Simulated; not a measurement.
# Rb₄Cl (I-43m)

Theory: DFT PBE, scalar-relativistic, plane waves, PAW.

Cutoff 420 eV; k points 6×6×6 on the computed 5-atom cell (Γ-centred); Gaussian smearing, width 0.10 eV; no spin polarisation.

The structure is relaxed at this level of theory with its symmetry kept, and needn't be the ground state of this composition.

```
Rb Cl
1.0
    -4.59579    4.59579    4.59579
     4.59579   -4.59579    4.59579
     4.59579    4.59579   -4.59579
Rb Cl
4 1
Direct
  0.00000 0.59972 0.00000
  0.40028 0.40028 0.40028
  0.00000 0.00000 0.59972
  0.59972 0.00000 0.00000
  0.00000 0.00000 0.00000
```

| Property | Result |
| --- | --- |
| Space group | I-43m (No. 217) |
| Volume per atom | 77.66 Å³ |
| Formation energy from the elements' standard states (uncorrected) | -0.663 eV/atom |
| Kohn–Sham band gap | none (metal) |
| Density of states at the Fermi level | 3.4 states/eV per cell |
| Orbital (Löwdin) character within 0.5 eV of the Fermi level | Rb 5s 78 %, unprojected 19 % |
| Bader charge by site (e) | Rb (4 in the cell) 0.24, Cl (1 in the cell) -0.98 |

The cell was found from a structure generator's guess, not taken from experiment. Löwdin shares on free-atom orbitals overweight diffuse shells.

Wall times with 5 atoms in the input, where recorded: PBE cell relaxation, 71 s; PBE single point, 2.5 min. They ran on one thread of Arm Neoverse V1. The times give a sense of scale, and aren't a controlled comparison. The hosts were shared with other jobs. The program was a development build.
